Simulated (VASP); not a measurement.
# BeTe: convergence, elastic tensor

BeTe, F-43m (no. 216), 2 atoms in the cell. PBE, elastic tensor by finite differences; PAW potentials Te, Be (PBE set). VASP 6.6.1.

Wanted: bulk modulus within 1.5 %; shear modulus within 3 %; lowest eigenvalue of the elastic tensor within 5 %.

Geometry: relaxed with this functional.

POSCAR:
```
BeTe
1.0
    0.0000000000      2.8341227954      2.8341227954
    2.8341227954      0.0000000000      2.8341227954
    2.8341227954      2.8341227954      0.0000000000
Te Be
1 1
Direct
    0.7500000000      0.7500000000      0.7500000000
    0.0000000000      0.0000000000      0.0000000000
```

The series start from Plane-wave cutoff (eV): 380; k mesh: 8x8x8; SCF threshold (eV): 1e-7; Precision mode: Accurate. Each series keeps the choices made before it, and each single choice may use up half of a tolerance.

## Plane-wave cutoff (eV)

| Plane-wave cutoff (eV) | Bulk modulus (GPa) | Shear modulus (GPa) | Lowest eigenvalue of the elastic tensor (GPa) | Time (s) |
|---|---|---|---|---|
| 250 | 56.93 | 40.5 | 49.41 | 55 |
| 300 | 56.58 | 40.28 | 49.23 | 52 |
| 380 | 56.55 | 40.3 | 49.24 | 95 |
| 450 | 56.58 | 40.31 | 49.25 | 84 |
| 550 (reference) | 56.55 | 40.28 | 49.22 | 107 |

Chosen: 250, the loosest value from which every tighter one stays within half of the tolerance.

## k mesh

| k mesh | Bulk modulus (GPa) | Shear modulus (GPa) | Lowest eigenvalue of the elastic tensor (GPa) | Time (s) |
|---|---|---|---|---|
| 4x4x4 | 57.68 | 40.96 | 50.06 | 20 |
| 6x6x6 | 57.05 | 40.62 | 49.53 | 31 |
| 8x8x8 | 56.93 | 40.5 | 49.41 | 55 |
| 10x10x10 (reference) | 56.9 | 40.48 | 49.38 | 81 |

Chosen: 6x6x6.

## SCF threshold (eV)

| SCF threshold (eV) | Bulk modulus (GPa) | Shear modulus (GPa) | Lowest eigenvalue of the elastic tensor (GPa) | Time (s) |
|---|---|---|---|---|
| 1e-6 | 56.98 | 40.64 | 49.55 | 29 |
| 1e-7 | 57.05 | 40.62 | 49.53 | 31 |
| 1e-8 (reference) | 57.04 | 40.63 | 49.57 | 39 |

Chosen: 1e-6.

## Precision mode

| Precision mode | Bulk modulus (GPa) | Shear modulus (GPa) | Lowest eigenvalue of the elastic tensor (GPa) | Time (s) |
|---|---|---|---|---|
| Accurate | 56.98 | 40.64 | 49.55 | 29 |
| Normal | 57 | 40.64 | 49.57 | 16 |
| Single | 57.07 | 40.68 | 49.65 | 26 |

Chosen: Normal, the fastest of those that stay within half of the tolerance.

## All choices together

| Input | Bulk modulus (GPa) | Shear modulus (GPa) | Lowest eigenvalue of the elastic tensor (GPa) | Time (s) |
|---|---|---|---|---|
| program defaults, k mesh 4x4x4 (naive) | 57.59 | 38.86 | 47.27 | 5.0 |
| chosen settings | 57 | 40.64 | 49.57 | 16 |
| reference settings throughout | 56.51 | 40.27 | 49.23 | 220 |

The tolerance is met.

## The input

INCAR:
```
SYSTEM = BeTe
  ALGO = Normal
  EDIFF = 1E-6
  ENCUT = 250
  GGA = PE
  IBRION = 6
  ISIF = 3
  ISMEAR = 0
  KPAR = 2
  LASPH = .True.
  LCHARG = .False.
  LREAL = .False.
  LWAVE = .False.
  NELM = 120
  NFREE = 2
  NSW = 1
  POTIM = 0.015
  PREC = Normal
  SIGMA = 0.02
```

KPOINTS:
```
Automatic mesh
0
Gamma
  6 6 6
  0 0 0
```

Commands:
```
cat potpaw_PBE.64/Te/POTCAR potpaw_PBE.64/Be/POTCAR > POTCAR
mpirun -np 2 vasp_std > vasp.out
```

Limits: the cell was relaxed beforehand at a higher cutoff and on a dense mesh; whether these settings would do for relaxing it wasn't tried.

The chosen input took VASP 6.6.1 16 s on 2 cores (AMD EPYC 9R45 (Zen 5)), a shared host.

## An input that fails: band parallelism (NCORE) with strains that lower the symmetry

VASP's message: VASP internal routines have requested a change of the k-point set. Unfortunately, this is only possible if NPAR=number of nodes. Please remove the tag NPAR from the INCAR file and restart the ….

Changes against the starting input:
```
- KPAR = 2
+ KPAR = 1
+ NCORE = 2
```
